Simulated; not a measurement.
All numbers below come from an electronic-structure code, DFT PBE, scalar-relativistic, plane waves, PAW. All cells share a 420 eV cutoff and Γ-centred k meshes spaced at most about 0.3 Å⁻¹ (about 0.25 or finer for metals, 2π included). No spin polarisation.

All energies are static (0 K, no zero-point motion).

Two relaxed structures of RbH₃:

1. Space group R-3c (No. 167), trigonal, a = 6.103 Å, c = 11.065 Å. Around Rb lie 6 H at 2.86 Å and 6 H at 3.06 Å; H is surrounded by 2 H at 1.26 Å, 2 Rb at 2.86 Å, 2 H at 3.01 Å and 2 Rb at 3.06 Å.

2. Space group Fm-3m (No. 225), cubic, a = 6.345 Å. Rb is surrounded by 8 H at 2.75 Å and 6 H at 3.17 Å; H on a site of symmetry m-3m has 8 H at 2.75 Å and 6 Rb at 3.17 Å; H on a site of symmetry -43m is surrounded by 4 H at 2.75 Å, 4 Rb at 2.75 Å and 6 H at 3.17 Å.

Question: Which form is favoured at zero pressure, and by what margin per atom?

Answer: Cell 1 is lower, by 275 meV/atom. Cell 1 has space group R-3c (No. 167), 14.9 Å³/atom and no gap on its mesh; cell 2 has the BiF3 (D0_3) type, space group Fm-3m (No. 225), 16.0 Å³/atom and no gap. Counting H atoms around Rb (those within 1.25 times the shortest such distance or 1.15 times the sum of covalent radii; a plus sign parts nearer from farther groups), cell 1 has Rb 12 and cell 2 has Rb 8+6. The denser one is the lower, and pressure would at first widen the difference. Even the lower one lies +0.78 eV/atom against the reference forms of the elements (uncorrected), so neither is stable at this level. Both come from invented guesses. The lowest form computed isn't among them: it has space group Cmmm (No. 65), 14.7 Å³/atom and lies 0.73 eV/atom below the best shown.

With hydrogen, zero-point motion can shift such differences by 10 meV/atom or more. Cells relaxed within their symmetry can be saddle points. Some structure types and database cells were kept out of the candidates from the start, so a known form may be missing.
